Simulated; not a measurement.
The calculation used DFT PBE, scalar-relativistic, plane waves, PAW. Settings: cutoff 420 eV, Γ-centred meshes spaced at most about 0.3 Å⁻¹, and about 0.25 Å⁻¹ or finer for metals (2π included), Gaussian smearing. No spin polarisation.

All energies are static (0 K, no zero-point motion).

Two forms of ScIn₂Sb₃ were relaxed alike.

A.

```xyz
6
Lattice="4.3156 0.0000 0.0000 0.0000 4.3156 0.0000 0.0000 0.0000 8.8360" Properties=species:S:1:pos:R:3 pbc="T T T"
Sc    0.0000    0.0000    3.0971
In    2.1578    0.0000    8.6853
In    0.0000    2.1578    8.6853
Sb    2.1578    0.0000    5.4032
Sb    0.0000    2.1578    5.4032
Sb    2.1578    2.1578    2.4333
```

B.

```xyz
6
Lattice="4.5563 0.0000 0.0000 -2.2782 3.9459 0.0000 0.0000 0.0000 11.1459" Properties=species:S:1:pos:R:3 pbc="T T T"
Sc    0.0000    0.0000    2.1386
In    0.0000    0.0000   10.0410
In    2.2782    1.3153    6.1692
Sb    0.0000    2.6306    0.2546
Sb    0.0000    0.0000    7.2208
Sb    2.2782    1.3153    3.3446
```

Question: Which form is favoured at zero pressure, and by what margin per atom?

Answer: B is lower, by 51 meV/atom. A has space group P4mm (No. 99), 27.4 Å³/atom and no gap on its mesh; B has space group P3m1 (No. 156), 33.4 Å³/atom and a gap of 0.08 eV. Counting Sb atoms around In and Sc (those within 1.25 times the shortest such distance or 1.15 times the sum of covalent radii, 1.27 where that leaves under three; a plus sign parts nearer from farther groups), A has Sc 8, In 3 and B has Sc 3+3, In 4. A holds Sb–Sb nets (shortest 3.05 Å); in B the shortest Sb–Sb distance is 4.06 Å. The lower one is the more open, so pressure narrows the difference. In A, Sc has 8 Sb at 3.12–3.16 Å; In is surrounded by 4 In at 3.05 Å and 3 Sb at 3.28–3.37 Å; Sb on a site of symmetry 2mm has 4 Sb at 3.05 Å, 2 Sc at 3.16 Å, 1 In at 3.28 Å and 2 Sb at 3.67 Å; 1 more site not described. In B, Sc is surrounded by 3 Sb at 2.89 Å, 3 Sb at 3.24 Å and 1 In at 3.24 Å; In on its first site has 4 Sb at 2.82–2.96 Å and 1 Sc at 3.24 Å; Sb on its first site has 3 In at 2.96 Å and 3 Sc at 3.24 Å; 3 more sites not described. Both come from invented guesses.

Spin–orbit coupling, which can matter for Sb, is left out. Cells relaxed within their symmetry can be saddle points.
